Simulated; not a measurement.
CsCl-type GdZn

Computed with an electronic-structure code (plane waves, PAW, 420 eV cutoff): PBE, scalar-relativistic, collinear spin, Γ-centred 10×10×10 mesh, 0.05 eV Gaussian smearing. The datasets are the program's generated set soft_2.

```
Gd Zn
1.0
     3.60620    0.00000    0.00000
     0.00000    3.60620    0.00000
     0.00000    0.00000    3.60620
Gd Zn
1 1
Direct
  0.00000 0.00000 0.00000
  0.50000 0.50000 0.50000
```

The start was a prototype's sites filled with these elements; the Crystallography Open Database holds the compound in this structure.

The geometry is fixed. Moments are started on Gd in several ways. q is the propagation vector of an order in a doubled cell, in units of this cell's reciprocal vectors; doubled cells take an equivalent mesh or are counted from a ferromagnetic run in the same cell, unless said otherwise. Energies count from the first row, the state in which the cell was relaxed.

The starts:
- ferromagnetic
- no spin polarisation
- antiparallel, q = (0, 0, 1/2)
- antiparallel, q = (0, 1/2, 1/2)
- antiparallel, q = (1/2, 1/2, 1/2)

Q: Which start ends lowest?

A: Lowest: ferromagnetic.

```
                            start  largest typed moment (μB)  ΔE (meV/atom)  gap on the mesh (eV)  P (GPa)  final spin moments (μB)
                    ferromagnetic                      7.88*            0.0                 metal      0.0                  Gd 7.16
             no spin polarisation                       0.00         3698.7                 metal     -0.5                     none
    antiparallel, q = (0, 0, 1/2)                       7.00           15.8                 metal      0.2           Gd 7.07, -7.07
  antiparallel, q = (0, 1/2, 1/2)                       7.00           26.0                 metal      0.3           Gd 7.05, -7.05
antiparallel, q = (1/2, 1/2, 1/2)                       7.00           28.2                 metal      0.4           Gd 7.01, -7.01
```

A star marks runs that didn't start from the typed moments alone: the program put its own moment for the open shell in their place.

The program noted a lower state or an instability beside: antiparallel, q = (0, 0, 1/2); antiparallel, q = (0, 1/2, 1/2); antiparallel, q = (1/2, 1/2, 1/2). The lower rows of the table may be what it saw.

The row without spin polarisation prices the pairing of the open shell's electrons, not a magnetic ordering energy.

Only orders that fit these small cells were tried, so the real crystal's order may be another.

Without a U the 4f levels of Gd lie too near the Fermi level, so their share of the states there, and what hangs on it, is overstated. No spin–orbit coupling, a notable omission for heavy elements. Site moments are of spin, integrated over atomic spheres.

The open shells may stand above their lowest state.

Among the orders computed, parallel Gd moments give the lowest energy, in line with the known ferromagnetism of GdZn. The antiparallel states rise from 15.8 to 28.2 meV/atom as more of the nearest Gd neighbours are reversed, but less than proportionally. This suggests that ferromagnetic coupling extends beyond the nearest Gd shell, since the order with every nearest neighbour reversed keeps all second neighbours parallel.

The compact 4f shells barely overlap, so the coupling probably runs through the conduction electrons: each half-filled 4f shell polarises its own Gd 5d states by intra-atomic exchange, and these hybridise with neighbouring Gd 5d and Zn sp states. The site moments fit this picture. They stay close to the half-filled-shell value, with a small excess that shrinks from 7.16 μB in the ferromagnet to 7.01 μB when all nearest neighbours are opposed, as expected if the 5d polarisation is partly cancelled. Because this induced part changes with the order, the energy differences don't define a strictly rigid-moment exchange model.

Time and hardware: 7 of the runs behind this (inputs of 2 to 4 atoms) took 2.5 to 22 s of wall time each (median 10 s), on 2 threads of Arm Neoverse V2. Launch command: `dft run input.yaml --threads 2 --pin off --max-ram 2662MiB --backend cpu --events-out ev --progress --plain --runs-dir out`. The hosts were shared, and the program was a development build.
